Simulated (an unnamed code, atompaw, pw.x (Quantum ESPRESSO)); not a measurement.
# Equation-of-state test of one PAW (atompaw) potential (zinc (Zn))

Zn, PAW, made with atompaw 4.2.0.5 (PBE, scalar-relativistic). Core [Ar], reference 3d10 4s1.5 4p0.5. Waves: 4s (bound); 4s channel at 4.2 Ry; 4p (bound); 4p channel at 2.48 Ry; 3d (bound); 3d channel at 0.2 Ry. Local part: bessel scheme, radius 2.90 bohr. Core correction: smooth core density matched at 1.70 bohr. Augmentation charge: sinc compensation charge, radius 2.25 bohr; PAW radius 3.00 bohr; waves and projectors: bloechl.

Atomic tests: cutoffs needed: 21 Ry and 30 Ry (the cutoffs (Ry, on a coarse ladder) from which the occupation-weighted sum of valence levels, in a spherical-Bessel basis at the reference potential, stays within 10 and 1 mRy of its value at 400 Ry); ghost test: no extra level below or beside the all-electron valence levels (s, p, d, f tested) (spherical-Bessel basis up to 400 Ry, 20 bohr box); lowest eigenvalue of the overlap operator: 0.46 (s channel).

Crystal test: bcc Zn in pw.x 7.5, no spin, 15³ k-points, Fermi–Dirac smearing 0.01 Ry, cutoffs 40/400 Ry. The lattice is a test structure that the element need not adopt, and mesh and smearing are coarse.

pw.x input:

```
&control
  calculation='scf', prefix='x', pseudo_dir='./', outdir='./tmp', tstress=.true., disk_io='none'
/
&system
  ibrav=0, nat=1, ntyp=1, ecutwfc=40, ecutrho=400, nbnd=14,
  occupations='smearing', smearing='fd', degauss=0.01
/
&electrons
  conv_thr=1e-09, mixing_beta=0.4, electron_maxstep=70
/
ATOMIC_SPECIES
Zn 1.0 Zn.UPF
CELL_PARAMETERS angstrom
  -1.56148254 1.56148254 1.56148254
  1.56148254 -1.56148254 1.56148254
  1.56148254 1.56148254 -1.56148254
ATOMIC_POSITIONS crystal
Zn 0.0000 0.0000 0.0000
K_POINTS automatic
15 15 15 0 0 0
```

```bash
pw.x < Zn.scf.in > Zn.scf.out
```

Problem. How does the run end?

Solution. It converges; the pressure is 3.53 GPa against 0.67 GPa from all-electron LAPW. The largest radius (3.00 bohr) exceeds half the bond length (2.56 bohr), so the spheres overlap, which is one possible source of error among others. This is a poor potential for the solid. The log shows:

```
     lattice parameter (alat)  =       5.1109  a.u.
     unit-cell volume          =     102.7704 (a.u.)^3
     number of electrons       =        12.00
     number of Kohn-Sham states=           14
     kinetic-energy cutoff     =      40.0000  Ry
     charge density cutoff     =     400.0000  Ry
     scf convergence threshold =      1.0E-09
     Exchange-correlation= SLA PW PBX PBC
     number of k points=   120  Fermi-Dirac smearing, width (Ry)=  0.0100
     iteration #  1     ecut=    40.00 Ry     beta= 0.40
     total energy              =    -243.83083232 Ry
     estimated scf accuracy    <       0.01002565 Ry
     iteration #  2     ecut=    40.00 Ry     beta= 0.40
     total energy              =    -243.83441765 Ry
     estimated scf accuracy    <       0.00159930 Ry
     iteration #  3     ecut=    40.00 Ry     beta= 0.40
     total energy              =    -243.83467316 Ry
     estimated scf accuracy    <       0.00013960 Ry
     iteration #  4     ecut=    40.00 Ry     beta= 0.40
     total energy              =    -243.83470012 Ry
     estimated scf accuracy    <       0.00000314 Ry
     iteration #  5     ecut=    40.00 Ry     beta= 0.40
     total energy              =    -243.83470073 Ry
     estimated scf accuracy    <       0.00000037 Ry
     iteration #  6     ecut=    40.00 Ry     beta= 0.40
     the Fermi energy is    14.6011 ev
!    total energy              =    -243.83470118 Ry
     estimated scf accuracy    <          3.8E-10 Ry
     smearing contrib. (-TS)   =      -0.00139538 Ry
     The total energy is F=E-TS. E is the sum of the following terms:
     one-electron contribution =     -61.10219630 Ry
     hartree contribution      =      18.76404214 Ry
     xc contribution           =     -15.32084210 Ry
     ewald contribution        =     -88.79866007 Ry
     one-center paw contrib.   =     -97.37564946 Ry
     convergence has been achieved in   6 iterations
          total   stress  (Ry/bohr**3)                   (kbar)     P=       35.26
     Message from routine punch:
     Nothing written, as per user request (disk_io='none')
```

One of the runs behind this, made with atompaw, needed 5.3 s of wall time on one thread of Intel Xeon 6975P-C. Launch command: `atompaw < Zn.input > Zn.log`. The machine was shared, so the time is rough.
